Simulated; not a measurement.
Level of theory: DFT PBE, scalar-relativistic, plane waves, PAW. Settings: cutoff 420 eV, Γ-centred meshes spaced at most about 0.3 Å⁻¹, and about 0.25 Å⁻¹ or finer for metals (2π included), Gaussian smearing. No spin polarisation.

Each guess is relaxed in cell and atoms at zero pressure, on a coarse mesh first where it starts far from rest and then on a converged one. The steps can't lower the symmetry of the start, but it can rise. Energies are static (0 K, no zero-point motion).

Two unrelaxed guesses for Si₃F:

Guess 1.

```xyz
4
Lattice="3.7918 0.0000 0.0000 0.0000 3.7918 0.0000 0.0000 0.0000 3.7918" Properties=species:S:1:pos:R:3 pbc="T T T"
Si    0.0000    1.8959    1.8959
Si    1.8959    0.0000    1.8959
Si    1.8959    1.8959    0.0000
F     0.0000    0.0000    0.0000
```

Guess 2.

```xyz
4
Lattice="3.9991 0.0000 0.0000 0.0000 3.9991 0.0000 0.0000 0.0000 3.7552" Properties=species:S:1:pos:R:3 pbc="T T T"
Si    0.0000    1.9995    0.0000
Si    1.9995    0.0000    0.0000
Si    0.0000    0.0000    1.8776
F     1.9995    1.9995    1.8776
```

**Question.** Where do they end, and which end is lower?

**Answer.** Guess 2 ends lower, by 137 meV/atom. Guess 1: Pm-3m at 13.6 Å³/atom → Pm-3m at 14.1 Å³/atom; Guess 2: P4/mmm at 15.0 Å³/atom → P4/mmm at 14.0 Å³/atom. Counting Si atoms around F (those within 1.25 times the shortest such distance or 1.15 times the sum of covalent radii, 1.27 where that leaves under three; a plus sign parts nearer from farther groups; the shortest distance is added where it exceeds 1.18 times the sum of covalent radii), the end of guess 1 has F 12 from 2.7 Å and the end of guess 2 has F 8+4 from 2.7 Å. End of guess 1. Conventional cell: a = 3.833 Å. Around Si lie 4 F at 2.71 Å and 8 Si at 2.71 Å; around F lie 12 Si at 2.71 Å (long against covalent radii, as for large ions). End of guess 2. Conventional cell: a = 4.598 Å, c = 2.658 Å. Around Si on a site of symmetry mmm lie 4 F at 2.66 Å, 6 Si at 2.66 Å and 4 Si at 3.25 Å; around Si on a site of symmetry 4/mmm lie 10 Si at 2.66 Å and 4 F at 3.25 Å; F has 8 Si at 2.66 Å, 2 F at 2.66 Å and 4 Si at 3.25 Å (long against covalent radii, as for large ions).

Ends held by symmetry can be saddle points. Neither end is the lowest form computed: that has the BiF3 (D0_3) type, space group Fm-3m (No. 225) and lies 176 meV/atom below the better end. In P4/mmm, Pm-3m an odd number of electrons in the primitive cell allows no gap without spin; a larger cell or a magnetic state could open one. Some candidate types were left out of the draw beforehand, so a known form may be missing.
